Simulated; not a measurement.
# Single run: NaYbS2

input.yaml:

```yaml
crystal:
  lattice:
    - [3.923229, 0.0, 0.0]
    - [-1.961615, 3.397617, 0.0]
    - [-1.961615, 1.132536, 6.601463]
  atoms:
    - { symbol: Yb, position: [0.0, 0.0, 0.0] }
    - { symbol: S, position: [0.25731, 0.74269, 0.77193] }
    - { symbol: S, position: [0.74269, 0.25731, 0.22807] }
    - { symbol: Na, position: [0.5, 0.5, 0.5] }
  symmetry: { tolerance: 0.0003 }
kpoints:
  mp_grid: { grid: [6, 6, 6], shift: [0, 0, 0] }
magnetization:
  spin_polarized: false
scf:
  occupations: { method: methfessel_paxton, width: 0.0112 }
hamiltonian:
  pseudopotentials: { kind: paw }
  xc: r2scan
basis:
  ecutwfc: 500
output:
  forces: true
  stress: true
  eigenvalues: true
```

The command:

```bash
dft run input.yaml --threads 1 --pin off --max-ram 2560MiB --backend cpu --events-out ev --progress --plain --runs-dir out
```

Origin of the cell: a known structure type with other elements, at an estimated volume, so it need not be a known compound.

Output (shortened):

```
SCF iter   1: F=—  HF=-17114.050765 eV  Δρ=6.51e-2  dr2=4.74e0  dr2_τ=5.03e-2
SCF iter   2: F=—  HF=-17114.967638 eV  S|Δr|=    0.00e0  Δρ=8.78e-2  dr2=5.62e0  dr2_τ=6.11e-2  defer=14
SCF iter   3: F=—  HF=-17113.585236 eV  S|Δr|=    0.00e0  Δρ=2.70e-2  dr2=6.49e-1  dr2_τ=3.30e-2  defer=16
SCF iter   4: F=—  HF=-17113.444112 eV  S|Δr|=    0.00e0  Δρ=7.88e-3  dr2=6.73e-2  dr2_τ=2.63e-3  defer=11
SCF iter   5: F=—  HF=-17113.457667 eV  S|Δr|=    0.00e0  Δρ=1.21e-2  dr2=1.35e-1  dr2_τ=1.69e-3  defer=11
SCF iter   6: F=—  HF=-17113.452998 eV  S|Δr|=    0.00e0  Δρ=6.21e-3  dr2=3.39e-2  dr2_τ=3.61e-4  defer=10
SCF iter   7: F=—  HF=-17113.451159 eV  S|Δr|=    0.00e0  Δρ=1.59e-3  dr2=2.05e-3  dr2_τ=4.17e-5  defer=10
SCF iter   8: F=—  HF=-17113.451003 eV  S|Δr|=    0.00e0  Δρ=4.69e-4  dr2=1.25e-4  dr2_τ=6.23e-6  defer=10
SCF iter   9: F=—  HF=-17113.451033 eV  S|Δr|=    0.00e0  Δρ=3.22e-4  dr2=8.42e-5  dr2_τ=1.39e-6  defer=10
SCF iter  10: F=—  HF=-17113.451033 eV  S|Δr|=    0.00e0  Δρ=1.32e-4  dr2=1.89e-5  dr2_τ=1.84e-7  defer=10
SCF iter  11: F=—  HF=-17113.451033 eV  S|Δr|=    0.00e0  Δρ=3.44e-5  dr2=1.18e-6  dr2_τ=1.14e-8  defer=10
SCF iter  12: F=—  HF=-17113.451033 eV  S|Δr|=    0.00e0  Δρ=1.57e-5  dr2=2.46e-7  dr2_τ=1.50e-9  defer=10
SCF iter  13: F=-17113.451033 eV  HF=-17113.451033 eV  S|Δr|=    0.00e0  Δρ=5.14e-6  dr2=2.05e-8  dr2_τ=2.37e-10
SCF 1 converged in 13 iterations: F = -17113.451033 eV  dr2 = 2.05e-8
SCF converged after 13 iterations
Stability not checked: this state was not tested for a lower state beside it, because cold or Methfessel-Paxton smearing, or corrected tetrahedra, fill the levels in a way that the test cannot read (fill_not_monotonic; […]
Free energy (F): -17113.451033 eV
Harris-Foulkes:  -17113.451033 eV  (|F-HF|=2.52e-8)
Internal energy: -17113.450902 eV  (E = F + TS)
E sigma→0 (E₀):  -17113.451000 eV
Entropy (-TS):   -0.000131 eV (-0.033 meV/atom)
Fermi energy:    6.592387 eV
--- Per-component energies (eV) ---
  E_band       = -270.050052
  E_kinetic    = 700.724881
  E_local      = -8576.505927  (includes V_loc(G=0)·N_el)
  E_nonlocal   = 690.777832
  E_hartree    = 3643.730031
  E_xc         = -388.018767
  E_vxc        = -482.949818  (∫ρ·V_xc dr)
  E_paw        = -8834.703992  (= ΣΔE_a)
  E_vpaw       = 82.151991  (= ΣTr[D̂ρ^β])
  E_aug_tail   = 0.000005  (compensation charges beyond the density's cutoff)
  E_vtau       = 28.275251  (kinetic-family band-sum trace: ∫τ·v_τ [+ j·A + Jᵃ·Aᵃ] dr)
  E_ewald      = -4350.058370
  E_core_change = 0.603406  (= ΣΔE_core)
  E_smearing   = -0.000131  (= −TS)
  Σ components = -17113.451033   (vs F -17113.451033, Δ=0.00e0)
--- Forces (eV/Å), atoms counted from 1 ---
  atom   1  Yb     0.000000     0.000000     0.000000
  atom   2  S     -0.000000    -0.000000     0.117149
  atom   3  S      0.000000     0.000000    -0.117149
  atom   4  Na     0.000000    -0.000000     0.000000
  max |Σ_I F_I| component: 9.25e-18 eV/Å
--- Stress (GPa, compression-positive) ---
       -0.019542      -0.000000       0.000000
       -0.000000      -0.019542       0.000000
        0.000000       0.000000      -0.615559
  P = ⅓ Tr σ = -0.2182 GPa (-2.182 kbar)
```

Caveats: f shells without a U or exact exchange are poorly placed; no spin polarisation, so a magnetic state may lie lower; no spin-orbit coupling, though heavy elements are present; the k mesh is coarse if the cell is a metal.

The run took 10 s on 1 thread of Intel(R) Xeon(R) 6975P-C (Granite Rapids), with other jobs on the host, peak memory 0.64 GiB, from the program's own first density.
